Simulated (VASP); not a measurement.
# InP: relaxed cell and band gap, by functional and dispersion

InP, F-43m (no. 216), 2 atoms in the cell.

| Functional | Dispersion | Volume (Å³/atom) | Change from the starting volume (fraction) | Gap, path and mesh (eV) | Dispersion term (eV/cell) |
|---|---|---|---|---|---|
| PBE | TS | 25.85 | 0.027 | 0.56 | -0.671 |
| PBE | MBD | 25.73 | 0.022 | 0.59 | -0.561 |
| vdW-DF | in the functional | 27.63 | 0.098 | – | – |
| PBE | MBD-FI | 25.96 | 0.031 | 0.54 | -0.407 |

Limits: Spin-orbit coupling is left out, and with elements this heavy it changes the gap.

## Input of the first row

INCAR.step1:
```
  ALGO = Normal
  EDIFF = 1E-7
  EDIFFG = -0.002
  ENCUT = 600
  GGA = PE
  GGA_COMPAT = F
  IBRION = 2
  ISIF = 3
  ISMEAR = 0
  IVDW = 2
  KPAR = 2
  LASPH = T
  LCHARG = F
  LREAL = F
  LWAVE = F
  NELM = 150
  NSW = 60
  PREC = Accurate
  SIGMA = 0.02
```

INCAR.step2, as INCAR.step1 but for:
```
- NSW = 60
+ NSW = 40
```

INCAR.step3, as INCAR.step2 but for:
```
- EDIFFG = -0.002
- IBRION = 2
- ISIF = 3
- NSW = 40
+ ISIF = 2
+ NBANDS = 16
```

KPOINTS:
```
k-points
0
Gamma
  5 5 5
```

KPOINTS_OPT:
```
path GXWKGLUWLK,UX
8
line-mode
reciprocal
 0.0000000000  0.0000000000  0.0000000000  G
 0.5000000000  0.0000000000  0.5000000000  X

 0.5000000000  0.0000000000  0.5000000000  X
 0.5000000000  0.2500000000  0.7500000000  W

 0.5000000000  0.2500000000  0.7500000000  W
 0.3750000000  0.3750000000  0.7500000000  K

 0.3750000000  0.3750000000  0.7500000000  K
 0.0000000000  0.0000000000  0.0000000000  G

 0.0000000000  0.0000000000  0.0000000000  G
 0.5000000000  0.5000000000  0.5000000000  L

 0.5000000000  0.5000000000  0.5000000000  L
 0.6250000000  0.2500000000  0.6250000000  U

 0.6250000000  0.2500000000  0.6250000000  U
 0.5000000000  0.2500000000  0.7500000000  W

 0.5000000000  0.2500000000  0.7500000000  W
 0.5000000000  0.5000000000  0.5000000000  L

 0.5000000000  0.5000000000  0.5000000000  L
 0.3750000000  0.3750000000  0.7500000000  K

 0.6250000000  0.2500000000  0.6250000000  U
 0.5000000000  0.0000000000  0.5000000000  X
```

POSCAR.step1:
```
InP
1.0
    0.0000000000      2.9305000000      2.9305000000
    2.9305000000      0.0000000000      2.9305000000
    2.9305000000      2.9305000000      0.0000000000
In P
1 1
Direct
    0.0000000000      0.0000000000      0.0000000000
    0.7500000000      0.7500000000      0.7500000000
```

Commands (each step's output is kept before the next begins):
```
cat potpaw_PBE.64/In_d/POTCAR potpaw_PBE.64/P/POTCAR > POTCAR
cp INCAR.step1 INCAR
cp POSCAR.step1 POSCAR
mpirun -np 2 vasp_std > vasp.out
cp CONTCAR POSCAR
rm WAVECAR CHG
cp INCAR.step2 INCAR
mpirun -np 2 vasp_std > vasp.out
cp CONTCAR POSCAR
rm WAVECAR CHG
cp INCAR.step3 INCAR
mpirun -np 2 vasp_std > vasp.out
```

Changes of the last row against the first:
```
(all steps)
- IVDW = 2
+ IVDW = 263
```

VASP 6.6.1 took 77 s on 2 cores (Intel Xeon 6975P-C (Granite Rapids)), a shared host.
